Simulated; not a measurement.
## B started on a Si site next to H started midway between two neighbours in α-quartz SiO2, 73 atoms, charge 0

All numbers come from an electronic-structure code (PAW, plane waves, no spin–orbit coupling) at the single k point (¼, ¼, ¼) without its symmetry partners. The atoms were relaxed with PBEsol in a fixed cell; other functionals are single points on those atoms unless said otherwise. The valence top and gap of the host come from its small cell on a dense mesh, with the band extrema sought between the mesh points, lined up by the mean potential, PBEsol gap 5.72 eV, HSE06 gap 7.67 eV.

Relaxed structure:

```
Si B O H
1.0
     9.90164    0.00000    0.00000
    -4.95082    8.57507    0.00000
     0.00000    0.00000   10.88588
Si B O H
23 1 48 1
Direct
  0.23533 0.99733 0.16975
  0.23595 0.00690 0.66156
  0.23399 0.49362 0.16642
  0.22892 0.49232 0.66581
  0.73869 0.00079 0.16991
  0.73150 0.99819 0.66576
  0.73891 0.49962 0.16104
  0.73912 0.50146 0.66864
  0.00170 0.22955 0.34140
  0.99797 0.23069 0.83445
  0.99665 0.73159 0.33336
  0.00388 0.74330 0.83158
  0.50277 0.24096 0.32971
  0.50142 0.23294 0.83392
  0.49763 0.73300 0.33430
  0.49717 0.72969 0.83109
  0.26305 0.25871 0.99847
  0.26352 0.76052 0.00267
  0.26130 0.76262 0.50079
  0.76330 0.25967 0.00237
  0.76113 0.26343 0.50016
  0.76485 0.76652 0.99787
  0.76029 0.76091 0.50113
  0.20934 0.24698 0.52130
  0.20340 0.12533 0.10394
  0.21093 0.14184 0.60285
  0.19904 0.62257 0.10540
  0.20691 0.63080 0.60707
  0.70706 0.13468 0.11455
  0.70249 0.13206 0.60754
  0.71064 0.63447 0.10427
  0.70566 0.63251 0.60990
  0.36110 0.07714 0.28018
  0.36868 0.07589 0.76828
  0.36897 0.57277 0.27029
  0.36978 0.56821 0.76612
  0.87141 0.06921 0.27605
  0.86715 0.07104 0.76964
  0.86471 0.56950 0.27224
  0.87476 0.57928 0.77160
  0.44068 0.31962 0.43155
  0.42653 0.28896 0.94114
  0.42284 0.79129 0.43941
  0.42180 0.78266 0.94030
  0.92236 0.29131 0.44039
  0.92343 0.28057 0.94569
  0.92019 0.78941 0.43818
  0.92793 0.80012 0.93738
  0.12323 0.19365 0.41419
  0.13356 0.20206 0.88980
  0.12801 0.70161 0.39496
  0.13563 0.71505 0.89455
  0.62926 0.20485 0.39340
  0.63033 0.19846 0.89617
  0.62093 0.69091 0.39856
  0.63260 0.70444 0.89135
  0.07964 0.35874 0.23307
  0.06810 0.37056 0.73442
  0.07181 0.86299 0.22670
  0.07482 0.87462 0.72446
  0.57560 0.36193 0.21558
  0.58064 0.36937 0.73194
  0.57799 0.86688 0.23082
  0.57059 0.86578 0.72734
  0.29118 0.42029 0.05885
  0.26323 0.39996 0.55848
  0.30041 0.92209 0.06930
  0.28989 0.92597 0.55738
  0.79919 0.42797 0.05447
  0.79279 0.42687 0.55941
  0.79079 0.92713 0.05882
  0.78580 0.92370 0.55629
  0.47852 0.43107 0.42125
```

Chemical potentials μ are those of reference phases of the elements at zero temperature by the same functional (the usual solids, diamond for C, grey Sn, and the molecules H2, N2, O2, F2, Cl2, Br2 and S8).

```
functional  E(defect) − E(host) − Σ nμ + q·E_VBM (eV)  monopole (eV)  alignment (eV)  formation energy at E_F = VBM (eV)  moment (μB)            wall time, shared host
    PBEsol                                       1.49           0.00            0.00                                1.49  0 (no spin)  76 s on NVIDIA H100 (relaxation)
     HSE06                                       1.68           0.00            0.00                                1.68  0 (no spin)               36 s on NVIDIA H100
```

HSE06 one-electron levels near the gap (the ten most localised at most), from the host's valence top:

| level (eV) | spin | filling | atoms sharing it | element of the atom with most weight |
| --- | --- | --- | --- | --- |
| -0.29 | both | 2.00 | 31.5 | spread |
| -0.24 | both | 2.00 | 33.1 | spread |
| -0.21 | both | 2.00 | 40.0 | spread |
| -0.15 | both | 2.00 | 40.5 | spread |
| -0.10 | both | 2.00 | 36.8 | spread |
| -0.09 | both | 2.00 | 31.2 | spread |
| -0.06 | both | 2.00 | 34.6 | spread |
| -0.02 | both | 2.00 | 34.9 | spread |
| 0.17 | both | 2.00 | 7.7 | O |

All elements are taken at their own reference at once; growth conditions shift these energies, within the limits that competing phases set.

One k point and a cell of this size can leave errors of several tenths of an eV in such numbers.

The relaxed coordinates show that boron does not keep the fourfold site of the silicon it replaces. It binds three oxygens in a nearly planar BO3 unit, while the fourth oxygen lies well out of bonding range, stays attached to its silicon and carries the hydrogen as a silanol group. This follows from valence: boron brings one electron fewer than silicon, and hydrogen makes up the shortfall by forming an O–H bond. Trigonal boron is further favoured by its small size and by π donation from oxygen lone pairs into its empty p orbital.

Such a fully bonded arrangement should leave no dangling bond, in keeping with the absence of any listed level deep in the gap. The filled oxygen-derived state at 0.17 eV is probably lone-pair in character, but lies too close to the valence top to be called a distinct defect level. The positive formation energies don't show how strongly hydrogen is bound to the boron site, which would require the energies of the separated defects.
